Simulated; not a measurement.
input.yaml

```yaml
crystal:
  lattice:
    - [2.7559517626, 0.0, 0.0]
    - [0.0, 2.7559517626, 0.0]
    - [0.0, 0.0, 2.7559517626]
  atoms:
    - { symbol: Nb, position: [0.0, 0.0, 0.0] }
hamiltonian:
  xc: pbesol
  pseudopotentials:
    kind: paw
    paw:
      Nb: "pseudopotentials/Nb.paw"
basis:
  ecutwfc: 420
  fft_grid_basis: typed
kpoints:
  mp_grid: { grid: [13, 13, 13], shift: [0, 0, 0] }
magnetization:
  spin_polarized: false
scf:
  occupations: { method: fermi_dirac, width: 0.1 }
  lower_state_search: "off"
output:
  stress: true
```

Output

```
Warning: the record states the generating functional pbe (its physics header spells it `PBE`), which answers neither for hamiltonian.xc's functional nor for the pbesol family's — results may be inconsistent (PPs are generated against a specific XC)
Engine: dft, x86_64-unknown-linux-gnu
Pseudopotentials: kind: paw
Pseudopotential: Nb, paw, valence charge 13, recommended cutoff 420 eV (normal) 
Functional definition: PBEsol
  exchange = pbesol_x
  correlation = pbesol_c
Crystal: 1 atoms, lattice volume = 20.932 Å³
Basis set: ecut = 420 eV, 437 PW (Γ)
Bands: 11, of which v1, the nominal top of the filled ones, is band 7 counted from 1 (6 counted from 0)
Symmetry: 48 space group operations
Space group: Pm-3m (ITA 221), of the structure as read, at distance tolerance 2.8e-5 Å
k-points: 84 of 2197
Non-local potential: Nb, projectors of the file, l = 0: 3, l = 1: 2, l = 2: 2, l = 3: 1
PAW form: soft (Blöchl's): semilocal exchange-correlation on the pseudo side does not see the compensation charge
PAW frozen core: Nb, regenerated for the run's functional, and the local potential with it (the file was generated under x = pbe(κ = 0.804, μ = 0.2195149727645171), c = pbe(β = 0.06672455060314922))
PAW one-centre angular grid: Nb, 590 points (default); XC on 64 Gauss nodes
Initial density: superposition of atomic densities (neutral atoms: chi_scale 0, normalization atom), corrected by the library's trained network
Initial wavefunctions: pseudopotential atomic-orbital guess
Functional: x = pbesol(κ = 0.804, μ = 0.12345679012345678), c = pbesol(β = 0.046)
SCF iter   1: F=—  HF=-4494.405670 eV  |F-HF|=—  |Δ(HF+E_count)|=         —  Δρ=4.49e-3  dr2=3.00e-3  ethr=1.77e-3  ⟨swp⟩=5.0  Hψ=5392  notcnv=0
SCF iter   2: F=—  HF=-4494.404931 eV  |F-HF|=—  |Δ(HF+E_count)|=   7.39e-4  Δρ=2.46e-3  dr2=7.84e-4  ethr=2.31e-5  ⟨swp⟩=1.8  Hψ=1766  notcnv=0
SCF iter   3: F=—  HF=-4494.404778 eV  |F-HF|=—  |Δ(HF+E_count)|=   1.53e-4  Δρ=2.37e-4  dr2=1.08e-5  ethr=6.03e-6  ⟨swp⟩=2.0  Hψ=1100  notcnv=0
SCF iter   4: F=—  HF=-4494.404777 eV  |F-HF|=—  |Δ(HF+E_count)|=   7.49e-7  Δρ=5.05e-5  dr2=2.27e-7  ethr=8.33e-8  ⟨swp⟩=2.7  Hψ=1491  notcnv=0
iter 5 did not close the SCF: its close was put off for the readings that it lacked (scf_convergence_deferred on its scf_iter line)
SCF iter   5: F=-4494.404777 eV  HF=-4494.404777 eV  |F-HF|=2.33e-9  |Δ(HF+E_count)|=   6.18e-8  Δρ=8.57e-6  dr2=6.61e-9  ethr=1.75e-9  ⟨swp⟩=2.0  Hψ=1249  notcnv=0
SCF iter   6: F=-4494.404777 eV  HF=-4494.404777 eV  |F-HF|=1.37e-10  |Δ(HF+E_count)|=   1.28e-9  Δρ=1.45e-6  dr2=1.89e-10  ethr=5.08e-11  ⟨swp⟩=1.1  Hψ=2747  notcnv=0
SCF 1 converged in 6 iterations: F = -4494.404777 eV  dr2 = 1.89e-10
SCF converged after 6 iterations
Free energy (F): -4494.404777 eV
Harris-Foulkes:  -4494.404777 eV  (|F-HF|=1.37e-10)
Internal energy: -4494.369692 eV  (E = F + TS)
E sigma→0 (E₀):  -4494.387234 eV
Entropy (-TS):   -0.035085 eV (-35.085 meV/atom)
Fermi energy:    14.848632 eV
--- Per-component energies (eV) ---
  E_band       = -107.532811
  E_kinetic    = 393.062212
  E_local      = -830.059922  (includes V_loc(G=0)·N_el)
  E_nonlocal   = 123.154365
  E_hartree    = 263.164965
  E_xc         = -173.055607
  E_vxc        = -210.644638  (∫ρ·V_xc dr)
  E_paw        = -3018.139732  (= ΣΔE_a)
  E_vpaw       = -109.374500  (= ΣTr[D̂ρ^β])
  E_aug_tail   = 0.000007  (compensation charges beyond the density's cutoff)
  E_ewald      = -1252.684689
  E_core_change = 0.188709  (= ΣΔE_core)
  E_smearing   = -0.035085  (= −TS)
  E_closure    = -0.000000  (closes the sum)
  Σ components = -4494.404777   (vs F -4494.404777, Δ=0.00e0)
--- Stress (GPa, compression-positive) ---
       -9.767345       0.000000       0.000000
        0.000000      -9.767345       0.000000
        0.000000       0.000000      -9.767345
  P = ⅓ Tr σ = -9.7673 GPa (-97.673 kbar)
```

Launched by

```sh
dft run input.yaml --threads 2 --pin off --max-ram 5120MiB --backend cpu --events-out ev --progress --plain --runs-dir out
```

On 2 threads of Intel(R) Xeon(R) 6975P-C (Granite Rapids) (shared host) this took about 0.41 s of wall time and 0.65 s of CPU time.
